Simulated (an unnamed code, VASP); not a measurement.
## Na2H in VASP and in the unnamed code

```xyz
3
Lattice="2.1026 -3.6419 0.0000 2.1026 3.6419 0.0000 0.0000 0.0000 2.1582" Properties=species:S:1:pos:R:3 pbc="T T T"
Na    1.0513    1.8209    0.0000
Na    1.0513   -1.8209    0.0000
H     2.1026    0.0000    0.0000
```

Alike in both runs: task relaxation of cell and atoms; functional PBE; k mesh 6 × 6 × 8; occupations gaussian, width 0.1 eV; no spin polarisation.

|  | VASP | unnamed code |
| --- | --- | --- |
| version | VASP 6.6.1 | unnamed code |
| potentials or method | VASP PAW PBE potentials, release 64 (Na_pv, H) | scalar-relativistic, plane waves, PAW |
| plane-wave cutoff (eV) | 600 | 420 |
| valence electrons in the cell | 15 | 19 |

The unnamed code gave:

| Quantity | Value |
| --- | --- |
| gap on the k mesh at the Fermi level, each at its own relaxed structure (eV) | none |
| relaxed volume (Å³/atom) | 25.22 |
| relaxed cell length with the largest relative difference (Å) | 3.492 |
| energy change over the relaxation (meV/atom) | -1574 |

Which values does VASP return?

gap on the k mesh at the Fermi level, each at its own relaxed structure (eV): none; relaxed volume (Å³/atom): 23.41; relaxed cell length with the largest relative difference (Å): 3.321; energy change over the relaxation (meV/atom): -1543.

A gap of «none» marks a metal or a gap that the smearing closes. One of these differences is far larger than is usual between the two programs; its cause wasn't traced. The two sets of potentials don't hold the same shells in valence.

Caveats: the k mesh is coarse (spacing up to 0.36 Å⁻¹), so the values aren't converged; the volume moved by over 15 % (VASP).

Cost of the runs:

|  | VASP | unnamed code |
| --- | --- | --- |
| wall time | not given | 45 s |
| run on | 1 core | 1 thread |
| processor | Intel Xeon Platinum 8259CL (Skylake/Cascade Lake) | Intel Xeon Platinum 8259CL (Skylake/Cascade Lake) |
| launch command | `mpirun -np 1 vasp_std > vasp.out` | `dft run input.yaml --threads 1 --pin off --max-ram 2048MiB --backend cpu --events-out ev --progress --plain --runs-dir out` |

Each run was timed once on a shared host, so it is rough. The unnamed code's time covers its whole relaxation, of 21 steps. The unnamed code was a development build. These times show the scale of the cost.
